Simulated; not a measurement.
# C started on an O site in bixbyite In2O3, 80 atoms, charge +1 (first site at 0.610, 0.345, 0.382 in fractions of the cell)

All numbers come from an electronic-structure code (PAW, plane waves, no spin–orbit coupling) at the single k point (¼, ¼, ¼) without its symmetry partners. The atoms were relaxed with PBEsol in a fixed cell; other functionals are single points on those atoms unless said otherwise. The valence top and gap of the host come from its small cell on a dense mesh, with the band extrema sought between the mesh points, lined up by the mean potential, PBEsol gap 1.04 eV, HSE06 gap 2.59 eV. The charge correction uses an assumed dielectric constant of 9.

Cell: a = 10.161 Å, b = 10.161 Å, c = 10.161 Å, α = 90.00°, β = 90.00°, γ = 90.00°.

Nearest atoms after relaxation, from the placed atom (for vacancies from the middle of the vacant sites): In at 2.24 Å, In at 2.30 Å, In at 2.33 Å, In at 2.39 Å, O at 2.80 Å, O at 2.81 Å, O at 2.82 Å, O at 2.87 Å.

Chemical potentials μ are those of reference phases of the elements at zero temperature by the same functional (the usual solids, diamond for C, grey Sn, and the molecules H2, N2, O2, F2, Cl2, Br2 and S8).

| functional | E(defect) − E(host) − Σ nμ + q·E_VBM (eV) | monopole (eV) | alignment (eV) | formation energy at E_F = VBM (eV) | moment (μB) | wall time, shared host |
| --- | --- | --- | --- | --- | --- | --- |
| PBEsol | 6.91 | 0.22 | -0.04 | 7.09 | 3.0 | 10 s on NVIDIA GB300 (relaxation) |
| HSE06 | 6.11 | 0.22 | -0.02 | 6.31 | 3.0 | 78 s on NVIDIA GB300 |

Question: How does the monopole term follow by hand for this cubic cell?

Answer: q²·α·e²/(4πε₀)/(2εL) with the Madelung constant α = 2.837 and e²/4πε₀ = 14.40 eV·Å: 1 × 2.837 × 14.40 / (2 × 9 × 10.161) = 0.22 eV.

HSE06 one-electron levels near the gap (the ten most localised at most), from the host's valence top, not corrected for the charge's images:

| level (eV) | spin | filling | atoms sharing it | element of the atom with most weight |
| --- | --- | --- | --- | --- |
| -0.10 | up | 1.00 | 38.0 | spread |
| -0.09 | up | 1.00 | 38.2 | spread |
| -0.08 | down | 1.00 | 37.4 | spread |
| -0.05 | up | 1.00 | 32.3 | spread |
| -0.01 | down | 1.00 | 33.3 | spread |
| 0.02 | up | 1.00 | 37.2 | spread |
| 0.09 | up | 1.00 | 12.2 | C |
| 0.14 | up | 1.00 | 8.7 | C |
| 2.57 | down | 0.00 | 4.4 | C |
| 2.68 | down | 0.00 | 3.4 | C |

All elements are taken at their own reference at once; growth conditions shift these energies, within the limits that competing phases set.

One k point and a cell of this size can leave errors of several tenths of an eV in such numbers.
